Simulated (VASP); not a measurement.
Runs of VASP 6.6.1 on TiTe. Symmetry: F-43m, No. 216, cubic system. Conventional cell: a = 6.250 Å, b = 6.250 Å, c = 6.250 Å, α = 90.00°, β = 90.00°, γ = 90.00°. Ti (site symmetry -43m) is surrounded by 4 Te at 2.71 Å. Te (site symmetry -43m) is surrounded by 4 Ti at 2.71 Å. The cell comes from a database or a generator and needn't be the stable form of this composition.

```tsv
task	level	cell	gap on the mesh (eV)	pressure (GPa)	largest force (eV/Å)
single point	PBE	as given	none	0.0	-
single point	r2SCAN	as given	none	(a)	-
single point	PBE	xy shear strain of -3 %	none	-0.2	0.33
electric field gradients	PBE	xy shear strain of -3 %, PAW files	none	0.1	0.33
```

Alike in all rows: potentials or basis VASP PAW PBE potentials, release 64 (Ti_sv, Te); no spin polarisation; k mesh 10 × 10 × 10; cutoff (eV) 520; smearing fermi-dirac 0.03 eV.

Task: Fill in the values left out.

Result: (a) -0.6.

Caveats: the PAW data sets were made with another functional, which shifts forces and pressure a little (some runs).

A k mesh can miss the band edges, and the runs leave out spin-orbit coupling on Te.

A gap of «none» marks a metal or a gap under the smearing width.

Cost: 4 timed runs behind this (inputs of 2 atoms) took 64 s to 7.1 min of wall time each, on one MPI rank of AMD EPYC 9R45 (Zen 5) or Intel Xeon Platinum 8488C (Sapphire Rapids). Among them: r2SCAN single point, 2.4 min; PBE single point (2 runs), 64 s to 4.2 min each. This isn't a like-for-like benchmark. The hosts were shared, so the times are rough.
